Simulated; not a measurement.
# Zn started in the widest void in chalcopyrite CdSiP2, 65 atoms, charge +1

Level of theory: DFT, PBEsol, PAW, plane waves.

Command:

```sh
dft run in.yaml --threads 8 --pin off --max-ram 118750MiB --runs-dir r --events-out ev --progress --plain --backend cuda --devices 0, --max-vram 170GiB
```

The input less its lattice and atoms (starting moments on atoms near the defect: 1 μB in all):

```yaml
crystal:
  symmetry: { detect: false }
kpoints:
  mp_grid: { grid: [1, 1, 1], shift: [0.25, 0.25, 0.25] }
hamiltonian:
  xc: pbesol
total_charge: 1
magnetization:
  spin_polarized: true
scf:
  occupations: { method: fermi_dirac, width: 0.01 }
relax:
  f_tol: 0.03
  max_steps: 80
  escape_saddle: false
  adjacent_minimum: "off"
output:
  forces: true
  eigenvalues: true
  populations: true
  charged_corrections: { epsilon: 10 }
```

Start:

```xyz
65
Lattice="11.2895 -0.0001 0.0000 -0.0001 11.2895 0.0000 0.0000 0.0000 10.5006" Properties=species:S:1:pos:R:3 pbc="T T T"
Cd    0.0173    0.0060    0.0041
Cd    0.0150    5.6434    0.0132
Cd    5.6434   11.2869    0.0177
Cd    5.6825    5.6240   10.4749
Cd   11.2464    2.8251    2.6171
Cd   11.2667    8.4728    2.6551
Cd    5.6399    2.8307    2.6202
Cd    5.6482    8.4881    2.6129
Cd    2.8408   11.2865    7.8508
Cd    2.8153    5.6479    7.8980
Cd    8.4492   11.2796    7.8641
Cd    8.4731    5.6291    7.8599
Cd    2.7845    2.8137    5.2226
Cd    2.8354    8.4701    5.2419
Cd    8.5058    2.7941    5.2234
Cd    8.4780    8.4397    5.2256
Si   11.2596   11.2584    5.2367
Si   11.2740    5.6379    5.2516
Si    5.6268    0.0338    5.2427
Si    5.6911    5.6751    5.2630
Si    2.8115    0.0085    2.6036
Si    2.7957    5.6604    2.6413
Si    8.4714    0.0002    2.6363
Si    8.4281    5.6524    2.6441
Si    2.8038    2.8272    0.0034
Si    2.8359    8.4421    0.0265
Si    8.4478    2.7993    0.0349
Si    8.4378    8.5225   10.4806
Si    0.0225    2.8007    7.8605
Si    0.0000    8.4645    7.8932
Si    5.6596    2.8586    7.8701
Si    5.6475    8.4748    7.8809
P     1.6701    1.4166    1.3487
P     1.6891    7.0124    1.3433
P     7.2809    1.4176    1.3154
P     7.2963    7.0652    1.3279
P     1.1603    1.3916    6.5345
P     1.1920    7.0250    6.6068
P     6.8216    1.3998    6.5713
P     6.8326    7.0319    6.5586
P     3.9789    4.2430    1.3003
P     4.0181    9.9107    1.3018
P     9.6152    4.2474    1.3265
P     9.6277    9.8700    1.2729
P     4.2428    1.1469    3.9710
P     4.2436    6.8241    3.9426
P     9.8767    1.1627    3.9380
P     9.9065    6.8206    3.9678
P     1.3938    4.4891    3.9500
P     1.3867   10.1611    3.9432
P     7.0598    4.4879    3.9224
P     7.0539   10.1222    3.9501
P     1.4156    3.9786    9.2484
P     1.3914    9.6227    9.2146
P     7.0489    3.9710    9.2048
P     7.0562    9.6398    9.2170
P     4.4949    4.2304    6.5863
P     4.4809    9.8620    6.5386
P    10.1359    4.2079    6.5691
P    10.1251    9.8672    6.5882
P     4.2472    1.6501    9.1722
P     4.2219    7.3188    9.2092
P     9.8564    1.6576    9.2027
P     9.9099    7.2654    9.1828
Zn    7.0776    4.2212    6.5484
```

Steps:

| step | energy less the first (eV) | largest force component (eV/Å) |
| --- | --- | --- |
| start | 0.000 | 1.512 |
| 1 | -1.011 | 0.651 |
| 2 | -1.201 | 0.211 |
| 3 | -1.233 | 0.076 |
| 4 | -1.240 | 0.033 |
| 5 | -1.241 | 0.016 |

A structure on the way, about -1.20 eV from the start:

```
Cd Si P Zn
1.0
    11.28946   -0.00006   -0.00003
    -0.00006   11.28946   -0.00003
    -0.00003   -0.00003   10.50063
Cd Si P Zn
16 16 32 1
Cartesian
  11.2671 11.2704 0.0170
  0.0787 5.5995 0.0622
  5.6711 11.2719 0.0310
  5.6120 5.6550 0.0299
  0.0656 2.8527 2.6185
  11.2717 8.4790 2.6520
  5.6132 2.8136 2.6316
  5.6697 8.4782 2.6410
  2.8131 0.0218 7.8746
  2.8092 5.6534 7.8935
  8.4667 0.0084 7.8973
  8.5855 5.8846 8.0812
  2.8090 2.8059 5.2528
  2.8107 8.4668 5.2889
  8.6100 2.5922 5.1388
  8.4691 8.4603 5.2811
  0.0184 11.2611 5.2348
  11.2728 5.6637 5.2451
  5.6338 11.2829 5.2433
  5.5698 5.6859 5.1699
  2.8240 11.2714 2.6135
  2.7876 5.6556 2.5937
  8.4430 11.2669 2.5988
  8.4660 5.6298 2.6219
  2.7970 2.8010 0.0069
  2.8299 8.4833 10.4879
  8.4756 2.8249 10.4954
  8.4525 8.4649 0.0018
  11.2724 2.8139 7.8637
  0.0199 8.5100 7.8688
  5.5826 2.7853 7.9116
  5.6292 8.4744 7.8666
  1.6370 1.3803 1.3118
  1.6413 7.1002 1.3177
  7.2876 1.4316 1.3210
  7.2851 7.0372 1.3175
  1.1488 1.4016 6.5458
  1.1475 7.0472 6.5788
  6.7935 1.4165 6.5677
  6.7804 7.0233 6.5535
  3.9623 4.2204 1.3076
  4.0076 9.8605 1.3115
  9.6404 4.2158 1.3166
  9.6071 9.8538 1.3102
  4.2114 1.1567 3.9336
  4.1642 6.8621 3.8822
  9.9639 1.0921 3.8098
  9.8467 6.8156 3.9348
  1.4164 4.4952 3.9679
  1.4293 10.0948 3.9429
  7.0412 4.4512 3.9521
  7.0662 10.1132 3.9673
  1.4046 3.9687 9.1620
  1.4205 9.6629 9.1808
  7.0277 3.9956 9.1867
  7.0488 9.6296 9.1646
  4.4586 4.2392 6.5512
  4.4617 9.8893 6.5747
  10.0731 4.2464 6.5713
  10.1029 9.8925 6.5674
  4.2094 1.6095 9.2414
  4.2284 7.2954 9.1862
  9.8767 1.6464 9.1959
  10.0066 7.3682 9.3267
  7.2694 4.2702 6.5721
```

End:

```xyz
65
Lattice="11.2895 -0.0001 0.0000 -0.0001 11.2895 0.0000 0.0000 0.0000 10.5006" Properties=species:S:1:pos:R:3 pbc="T T T"
Cd   11.2816   11.2887    0.0224
Cd    0.0428    5.5956    0.0647
Cd    5.6515   11.2808    0.0230
Cd    5.6177    5.6578    0.0085
Cd    0.0457    2.8657    2.6017
Cd   11.2827    8.4684    2.6371
Cd    5.6194    2.8080    2.6467
Cd    5.6487    8.4803    2.6269
Cd    2.8159    0.0178    7.8705
Cd    2.7928    5.6505    7.8933
Cd    8.4570    0.0070    7.8807
Cd    8.6571    5.8558    8.1247
Cd    2.7920    2.8123    5.2600
Cd    2.8082    8.4611    5.2902
Cd    8.6014    2.5898    5.0761
Cd    8.4535    8.4489    5.2794
Si    0.0288   11.2439    5.2432
Si   11.2525    5.6571    5.2386
Si    5.6290   11.2709    5.2339
Si    5.5850    5.6722    5.2159
Si    2.8215   11.2789    2.6173
Si    2.8099    5.6542    2.6155
Si    8.4392   11.2635    2.6010
Si    8.4540    5.6417    2.6140
Si    2.8112    2.8118   10.4982
Si    2.8236    8.4746   10.4921
Si    8.4602    2.8165   10.4990
Si    8.4400    8.4989    0.0249
Si   11.2529    2.8114    7.8722
Si    0.0292    8.5210    7.8653
Si    5.5883    2.8055    7.8773
Si    5.6328    8.4710    7.8788
P     1.6478    1.4027    1.3141
P     1.6492    7.0702    1.3206
P     7.2794    1.4213    1.3265
P     7.2755    7.0478    1.3067
P     1.1370    1.4020    6.5560
P     1.1320    7.0392    6.5739
P     6.7988    1.4072    6.5408
P     6.8083    7.0129    6.5882
P     3.9809    4.2235    1.3126
P     3.9924    9.8674    1.3060
P     9.6187    4.2187    1.3119
P     9.6252    9.8700    1.3185
P     4.2036    1.1595    3.9449
P     4.1908    6.8532    3.9155
P     9.9891    1.0648    3.8024
P     9.8449    6.8195    3.9233
P     1.4059    4.4924    3.9590
P     1.4326   10.0838    3.9382
P     7.0475    4.4628    3.9578
P     7.0606   10.1047    3.9556
P     1.3887    3.9742    9.1734
P     1.4215    9.6702    9.1887
P     7.0362    3.9926    9.1712
P     7.0454    9.6383    9.1736
P     4.4361    4.2394    6.5587
P     4.4639    9.8794    6.5755
P    10.0498    4.2300    6.5579
P    10.0976    9.8812    6.5611
P     4.2193    1.6249    9.2134
P     4.2163    7.2946    9.1810
P     9.8629    1.6378    9.1996
P    10.0248    7.4257    9.3532
Zn    7.3542    4.2780    6.5741
```

Self-consistency was reached.

Time: 6.5 s of wall time on one NVIDIA GB200 with 8 processor threads, on a host shared with other runs; peak host memory 2.1 GiB.

How much energy did the relaxation gain, and which atom moved most?

1.24 eV in 5 steps, from a start with small random displacements (neighbours that lie too close to an added atom are first pushed off); atom 12 (Cd) moved 0.39 Å, the median atom 0.05 Å (drift of the whole cell removed).

The moment started at 1 μB and ended at 1.0 μB; no other spin state is shown. The one k point has no symmetry partners, which can distort the end along one axis.
